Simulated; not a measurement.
Calculated with an electronic-structure code: ScClO, settings compared

input.yaml:

```yaml
crystal:
  lattice:
    - [3.469173, -0.03278936, 0.03014501]
    - [-0.0365186, 3.79938502, -0.08659384]
    - [0.07386647, -0.19051913, 8.53992431]
  atoms:
    - { symbol: Cl, position: [0.225892, 0.224443, 0.173051] }
    - { symbol: Cl, position: [0.753658, 0.733825, 0.828313] }
    - { symbol: O, position: [0.756801, 0.756652, 0.460233] }
    - { symbol: O, position: [0.209159, 0.254881, 0.525085] }
    - { symbol: Sc, position: [0.751541, 0.270279, 0.402291] }
    - { symbol: Sc, position: [0.253694, 0.786948, 0.610203] }
kpoints:
  mp_grid: { grid: [5, 5, 2], shift: [0.0, 0.0, 0.5] }
magnetization:
  spin_polarized: false
scf:
  occupations: { method: fermi_dirac }
hamiltonian:
  pseudopotentials: { kind: paw }
  xc: r2scan
basis:
  ecutwfc: 500
output:
  forces: true
  stress: true
  eigenvalues: true
```

Launch command:

```bash
dft run input.yaml --threads 1 --pin off --max-ram 2560MiB --backend cpu --events-out ev --progress --plain --runs-dir out
```

Origin of the cell: a known structure type with other elements, at an estimated volume, so it need not be a known compound.

The smearing width isn't typed, so it takes its default of 0.1 eV.

Output of this run (shortened):

```
Pseudopotentials: kind: paw
Pseudopotential: Cl, paw, valence charge 7, recommended cutoff 500 eV (meta_gga), Cl.paw
Pseudopotential: O, paw, valence charge 6, recommended cutoff 500 eV (meta_gga), O.paw
Pseudopotential: Sc, paw, valence charge 11, recommended cutoff 500 eV (meta_gga), Sc.paw
Functional definition: r2SCAN
  exchange = r2scan_x(k0 = k0, k1 = k1, a1 = a1)
  correlation = r2scan_c
Crystal: 6 atoms, lattice volume = 112.487 Å³
Basis set: ecut = 500 eV, 2871 PW (Γ), exchange–correlation on 108×120×256 points (64 copies of the dense FFT grid, shifted against one another)
Bands: 30, of which v1, the nominal top of the filled ones, is band 24 counted from 1 (23 counted from 0)
Symmetry: 1 space group operations
[… 11 lines left out …]
Initial density: superposition of atomic densities (neutral atoms: chi_scale 0, normalization atom), corrected by the library's trained network
Functional: x = r2scan, c = r2scan; τ floored in thin density (d = 2e-4 eV/Å³)
SCF iter   1: F=—  HF=-7598.948785 eV  Δρ=1.13e-2  dr2=1.67e-1  dr2_τ=2.33e-1
SCF iter   2: F=—  HF=-7599.056473 eV  Δρ=4.57e-3  dr2=1.32e-2  dr2_τ=4.43e-3
SCF iter   3: F=—  HF=-7599.055112 eV  Δρ=1.82e-3  dr2=2.68e-3  dr2_τ=2.66e-4
SCF iter   4: F=—  HF=-7599.055064 eV  Δρ=4.57e-4  dr2=1.78e-4  dr2_τ=3.47e-5
SCF iter   5: F=—  HF=-7599.055088 eV  Δρ=1.08e-4  dr2=1.36e-5  dr2_τ=1.48e-6
SCF iter   6: F=—  HF=-7599.055088 eV  Δρ=5.19e-5  dr2=2.75e-6  dr2_τ=3.34e-7
SCF iter   7: F=—  HF=-7599.055088 eV  Δρ=2.44e-5  dr2=6.13e-7  dr2_τ=8.21e-8
SCF iter   8: F=-7599.055088 eV  HF=-7599.055088 eV  Δρ=4.43e-6  dr2=2.84e-8  dr2_τ=1.38e-9
SCF 1 converged in 8 iterations: F = -7599.055088 eV  dr2 = 2.84e-8
SCF converged after 8 iterations
Free energy (F): -7599.055088 eV
Harris-Foulkes:  -7599.055088 eV  (|F-HF|=1.62e-8)
Internal energy: -7599.055088 eV  (E = F + TS)
E sigma→0 (E₀):  -7599.055088 eV
Entropy (-TS):   -0.000000 eV (-0.000 meV/atom)
Fermi energy:    5.905906 eV
--- Per-component energies (eV) ---
  E_band       = -529.573302
  E_kinetic    = 1208.175277
  E_local      = -5451.462043  (includes V_loc(G=0)·N_el)
  E_nonlocal   = 307.286403
  E_hartree    = 2218.610693
  E_xc         = -561.823579
  E_vxc        = -773.298643  (∫ρ·V_xc dr)
  E_paw        = -3579.540404  (= ΣΔE_a)
  E_vpaw       = -304.452007  (= ΣTr[D̂ρ^β])
  E_aug_tail   = 0.002186  (compensation charges beyond the density's cutoff)
  E_vtau       = 46.949301  (kinetic-family band-sum trace: ∫τ·v_τ [+ j·A + Jᵃ·Aᵃ] dr)
  E_ewald      = -1739.489941
  E_core_change = -0.813679  (= ΣΔE_core)
  E_smearing   = -0.000000  (= −TS)
  Σ components = -7599.055088   (vs F -7599.055088, Δ=0.00e0)
--- Forces (eV/Å), atoms counted from 1 ---
  atom   1  Cl     0.108338     0.104071     0.729185
  atom   2  Cl    -0.132575     0.153080    -0.745229
  atom   3  O     -0.796828     1.165283     1.635673
  atom   4  O      2.259784     1.089563     1.888706
  atom   5  Sc    -1.124787    -1.491212    -4.371871
  atom   6  Sc    -0.313897    -1.020762     0.863618
  max |Σ_I F_I| component: 8.12e-5 eV/Å
--- Stress (GPa, compression-positive) ---
        4.098138       0.914323       1.101900
        0.914323      13.237127       0.210570
        1.101900       0.210572       0.126304
  P = ⅓ Tr σ = 5.8205 GPa (58.205 kbar)
```

The same input was run again with these changes:

1. `hamiltonian.xc` r2scan → lda; `hamiltonian.hubbard` default → { sites: [{ species: Sc, l: d, u_eff: 3.0 }], double_counting: amf }
2. `kpoints.mp_grid.shift` [0.0, 0.0, 0.5] → [0.5, 0.5, 0.5]; `basis.ecutwfc` 500 → "250 eV"
3. `crystal.atoms[0].symbol` Cl → cl; `scf.max_iter` default → 80

| run | end | SCF iterations | P (GPa) | max force component (eV/Å) | moment (μB) | ΔE(σ→0) (meV/atom) |
| --- | --- | --- | --- | --- | --- | --- |
| base | converged | 8 | 5.82 | 4.372 | – | 0 |
| 1 | converged | 11 | 0.86 | 3.813 | – | – |
| 2 | converged | 8 | 4.87 | 4.135 | – | 692.56 |
| 3 | input refused | 0 | – | – | – | – |

Energies are compared only where functional, datasets, charge and starting cell are the same.

Not properties of the system: run 2 (too coarse or loose: `basis.ecutwfc` = "250 eV").

Run 2: the cutoff lies below the datasets' advice.

The base run took 15 s of wall time on 1 CPU thread(s) of a shared host, from the program's own first density.
